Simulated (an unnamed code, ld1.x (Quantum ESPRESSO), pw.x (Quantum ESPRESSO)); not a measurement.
## What a changed setting does to a pw.x run (bcc N)

Potential: norm-conserving RRKJ (Kleinman–Bylander form), ld1.x (Quantum ESPRESSO) 7.5, PBEsol; core [He], reference 2s2 2p2.5; waves: 2s (bound): rc 1.10 bohr; 2p (bound): rc 1.55 bohr; local part: all-electron potential smoothed inside 1.40 bohr (lloc = -1); core correction: none; rho0 0.001.

The reference run (k-mesh 18³, cutoffs 135/540 Ry, Fermi–Dirac 0.01 Ry, mixing_beta 0.4, conv_thr 1e-9, no spin) gives 2.07 GPa at 6.897 Å³/atom, where all-electron LAPW gives -0.77 GPa. This run, with its own iteration cap, changes input_dft to pbee, a wrong or extreme entry chosen on purpose.

```
&control
  calculation='scf', prefix='x', pseudo_dir='./', outdir='./tmp', tstress=.true., disk_io='none'
/
&system
  ibrav=0, nat=1, ntyp=1, ecutwfc=135, ecutrho=540, nbnd=9,
  occupations='smearing', smearing='fd', degauss=0.01, input_dft='pbee'
/
&electrons
  conv_thr=1e-09, mixing_beta=0.4, electron_maxstep=70
/
ATOMIC_SPECIES
N 1.0 N.UPF
CELL_PARAMETERS angstrom
  -1.19913132 1.19913132 1.19913132
  1.19913132 -1.19913132 1.19913132
  1.19913132 1.19913132 -1.19913132
ATOMIC_POSITIONS crystal
N 0.0000 0.0000 0.0000
K_POINTS automatic
18 18 18 0 0 0
```

```bash
pw.x < N.scf.in > N.scf.out
```

**Question.** How does the run end?

**Answer.** It converges in 6 iterations; the free energy moves by +61.84 eV/atom and the pressure by +248.82 GPa. The name is a misspelling that pw.x reads only in part, so most of exchange and correlation is missing and the result is not meaningful.

```
Exchange-correlation= PBEE
     Message from routine setup:
     using ibrav=0 with symmetry is DISCOURAGED, use correct ibrav instead
     lattice parameter (alat)  =       3.9249  a.u.
     unit-cell volume          =      46.5433 (a.u.)^3
     number of electrons       =         5.00
     number of Kohn-Sham states=            9
     kinetic-energy cutoff     =     135.0000  Ry
     charge density cutoff     =     540.0000  Ry
     scf convergence threshold =      1.0E-09
     Exchange-correlation= PBEE
     number of k points=   195  Fermi-Dirac smearing, width (Ry)=  0.0100
     iteration #  1     ecut=   135.00 Ry     beta= 0.40
     total energy              =     -14.93290556 Ry
     estimated scf accuracy    <       0.23282961 Ry
     iteration #  2     ecut=   135.00 Ry     beta= 0.40
     total energy              =     -14.92810720 Ry
     estimated scf accuracy    <       0.03108304 Ry
     iteration #  3     ecut=   135.00 Ry     beta= 0.40
     total energy              =     -14.93589428 Ry
     estimated scf accuracy    <       0.00002928 Ry
     iteration #  4     ecut=   135.00 Ry     beta= 0.40
     total energy              =     -14.93595668 Ry
     estimated scf accuracy    <       0.00000451 Ry
     iteration #  5     ecut=   135.00 Ry     beta= 0.40
     total energy              =     -14.93595664 Ry
     estimated scf accuracy    <       0.00000019 Ry
     iteration #  6     ecut=   135.00 Ry     beta= 0.40
     the Fermi energy is    25.4205 ev
!    total energy              =     -14.93595669 Ry
     estimated scf accuracy    <          6.4E-10 Ry
     smearing contrib. (-TS)   =      -0.00192907 Ry
     The total energy is F=E-TS. E is the sum of the following terms:
     one-electron contribution =       4.06088619 Ry
     hartree contribution      =       1.12210141 Ry
     xc contribution           =      -0.04207248 Ry
     ewald contribution        =     -20.07494274 Ry
     convergence has been achieved in   6 iterations
          total   stress  (Ry/bohr**3)                   (kbar)     P=     2508.93
     Message from routine punch:
     Nothing written, as per user request (disk_io='none')
```

The run took about 15 s on one core of a shared host (Neoverse-V2, 96 threads, 742 GiB, load 52).
